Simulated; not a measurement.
Crystal: C.

```xyz
1
Lattice="4.2552 0.0000 0.0000 0.0000 4.2552 0.0000 0.0000 0.0000 1.2823" Properties=species:S:1:pos:R:3 pbc="T T T"
C     2.1276    2.1276    0.6411
```

The cell was built by a generator and needn't be a form met in nature.

```yaml
Program: an electronic-structure code
Task: relaxation of cell and atoms
Functional: PBE
Dispersion: D3(BJ)
Potentials_or_basis: built-in PAW
Cutoff: "420 eV (not typed: the program's choice for these potentials)"
k_mesh: 6 × 6 × 20
Occupations: fermi-dirac, width 0.05 eV
Spin: no spin polarisation
```

At the start: volume 23.22 Å³/atom.

Q: Where does the relaxation end?

A: It ends after 14 steps and the volume is 13.75 Å³/atom (-40.8 %); space group P4/mmm (No. 123, to 0.05 Å).

The path:
| step | energy change (eV) | largest force (eV/Å) | volume (Å³) |
| --- | --- | --- | --- |
| 1 | 0.0000 | 0.0000 | 23.22 |
| 2 | -0.0055 | 0.0000 | 22.49 |
| 3 | -0.0226 | 0.0000 | 20.32 |
| 4 | -0.0413 | 0.0000 | 18.24 |
| 5 | -0.0602 | 0.0000 | 16.28 |
| 6 | -0.0738 | 0.0000 | 14.42 |
| 7 | -0.0744 | 0.0000 | 14.27 |
| 8 | -0.0748 | 0.0000 | 14.11 |
| 9 | -0.0717 | 0.0000 | 14.11 |
| 10 | -0.0731 | 0.0000 | 13.72 |
| 11 | -0.0729 | 0.0000 | 13.80 |
| 12 | -0.0722 | 0.0000 | 13.80 |
| 13 | -0.0724 | 0.0000 | 13.75 |
| 14 | -0.0722 | 0.0000 | 13.75 |

Final structure:
```
CELL_PARAMETERS angstrom
3.27479 0.00000 0.00000
0.00000 3.27479 0.00000
0.00000 0.00000 1.28184
ATOMIC_POSITIONS crystal
C 0.50000 0.50000 0.50000
```

Caveat: the volume moved by over 15 %; the plane-wave basis is chosen anew once the cell has moved, so the energies of steps on either side of that aren't comparable; the pressure holds a Pulay correction of +0.4 GPa for the finite cutoff; pairwise dispersion overbinds metals, which lowers pressure and volume.

Cost: the PBE+D3(BJ) cell relaxation behind this took 11 s on 2 threads of Arm Neoverse V1, with a peak memory of 0.27 GiB. Command: `dft run input.yaml --threads 2 --pin off --max-ram 5632MiB --backend cpu --events-out ev --progress --plain --runs-dir out`. The host was shared with other jobs. The program was a development build.
